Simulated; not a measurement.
# Pressure against volume in Si₄Ru

The cell was found from a structure generator's guess, not taken from experiment.

Theory: DFT PBE, scalar-relativistic, plane waves, PAW. Plane waves to 420 eV, a 6×6×12 mesh through Γ for the 5-atom cell and 0.10 eV Gaussian smearing; no spin polarisation.

```
Si Ru
1.0
     5.29125    0.00000    0.00000
     0.00000    5.29125    0.00000
     0.00000    0.00000    2.79067
Si Ru
4 1
Direct
  0.27363 0.72637 0.50000
  0.72637 0.27363 0.50000
  0.27363 0.27363 0.50000
  0.72637 0.72637 0.50000
  0.00000 0.00000 0.00000
```

The cell was set to several volumes, with shape and atoms relaxed at each where symmetry leaves them free. Pressure is positive in compression, and energies count from the lowest row. No row has a gap on its mesh.

| row | V (Å³/atom) | P (GPa) | ΔE (meV/atom) |
| --- | --- | --- | --- |
| 1 | 13.751 | 25.37 | 132.8 |
| 2 | 14.220 | ? | ? |
| 3 | 14.689 | 10.67 | 29.6 |
| 4 | 15.157 | 4.91 | 7.0 |
| 5 | 15.626 | 0.01 | 0.0 |
| 6 | 16.095 | -4.14 | 6.2 |
| 7 | 16.564 | -7.60 | 23.6 |
| 8 | 17.189 | -11.34 | 60.8 |

Task: Find B = −V·ΔP/ΔV from rows 4 and 6 and from rows 1 and 3, and from the two its slope B′ and its value B0 at zero pressure.

Result: Rows 4 and 6 give −(15.157 + 16.095)/2 × (-4.14 − (4.91))/(16.095 − 15.157) = 150.8 GPa at a mean pressure of 0.39 GPa. Rows 1 and 3 give −(13.751 + 14.689)/2 × (10.67 − (25.37))/(14.689 − 13.751) = 222.9 GPa at a mean pressure of 18.02 GPa. So B′ = (222.9 − 150.8)/(18.02 − (0.39)) = 4.09 and B0 = 150.8 − 4.09 × (0.39) = 149.2 GPa. A third-order Birch–Murnaghan fit to all the energies gives B0 = 149.1 GPa and B′ = 4.5.

Task: Estimate the pressure and energy of row 2.

Result: From row 5, V0 = 15.626 × (1 + (0.01)/149.2) = 15.627 Å³/atom. Murnaghan's form P = (B0/B′)·[(V0/V)^B′ − 1] gives (149.2/4.09) × [(15.627/14.220)^4.09 − 1] = 17.18 GPa; the computed pressure is 17.43 GPa, so the estimate is off by -0.25 GPa. The work of compression from row 3, with the mean of the two pressures, gives ΔE = 29.6 + (17.18 + 10.67)/2 × (14.689 − 14.220)/160.2 × 1000 = 70.4 meV/atom (1 eV/Å³ = 160.2 GPa); the computed value is 70.5 meV/atom.

All volumes keep the k mesh of the relaxed cell. A later test with randomly moved atoms came back to the same energy, though modes that don't fit the test's cell weren't probed.

Wall times, where recorded: PBE fixed-volume relaxation (7 runs, 5 atoms), 39 to 63 s each; PBE cell relaxation (2 runs, 5 to 10 atoms), 51 s to 2.3 min each. They ran on one thread of Intel Xeon at 2.5 GHz (Skylake/Cascade Lake). Launch command: `dft run input.yaml --threads 1 --pin off --max-ram 2560MiB --backend cpu --events-out ev --progress --plain --runs-dir out`. This isn't a like-for-like benchmark. The hosts were shared, so the times are rough. The program was a development build.
